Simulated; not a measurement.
Contact densities of SbAs against volume

```
As Sb
1.0
     0.00000    3.27498    3.27498
     3.27498    0.00000    3.27498
     3.27498    3.27498    0.00000
As Sb
1 1
Cartesian
  0.0000 0.0000 0.0000
  1.6375 1.6375 1.6375
```

Atom numbers follow the list: As1, Sb2.

The cell was built from the zincblende type and relaxed in the same program, and has space group F-43m; it needn't be a known or the stable phase.

Spin–orbit coupling is left out, though it moves levels of the heavy atoms by tenths of an eV or more.

The calculation used DFT, PBE, all-electron PAW with datasets made for the crystal, scalar-relativistic.

Settings: a Γ-centred 9×9×9 k mesh, Fermi–Dirac smearing of 0.05 eV, cutoff 140 eV (chosen by the program for this cell), no spin polarisation.

The contact density is the mean electron density over the nuclear volume; its changes set Mössbauer isomer shifts. Changes below are taken from the unscaled cell, where it is 235602 e/Å³ at As1, 1.35003e+06 e/Å³ at Sb2.

```json
{"V/V(cell)": "0.9500", "P (GPa)": "2.2", "Δρ(0) As1 (e/Å³)": "?", "Δρ(0) Sb2 (e/Å³)": "-1.30"}
{"V/V(cell)": "1.0000", "P (GPa)": "0.0", "Δρ(0) As1 (e/Å³)": "0.00", "Δρ(0) Sb2 (e/Å³)": "0.00"}
{"V/V(cell)": "1.0500", "P (GPa)": "-1.7", "Δρ(0) As1 (e/Å³)": "?", "Δρ(0) Sb2 (e/Å³)": "?"}
```

(1) What belongs in the row "1.0500", column "Δρ(0) As1 (e/Å³)"?

(2) Fill in "Δρ(0) Sb2 (e/Å³)" for the row "1.0500".

(3) What belongs in the row "0.9500", column "Δρ(0) As1 (e/Å³)"?

The datasets are made afresh for each cell, so very small changes are uncertain. Scalar relativity leaves out the p1/2 density at heavy nuclei.

Results:

(1) -0.10.

(2) 0.94.

(3) 0.05.

Timing: 3 timed runs behind this (inputs of 2 atoms) took 4.8 to 9.7 s of wall time each, on one thread (processor not recorded). The program was a development build.
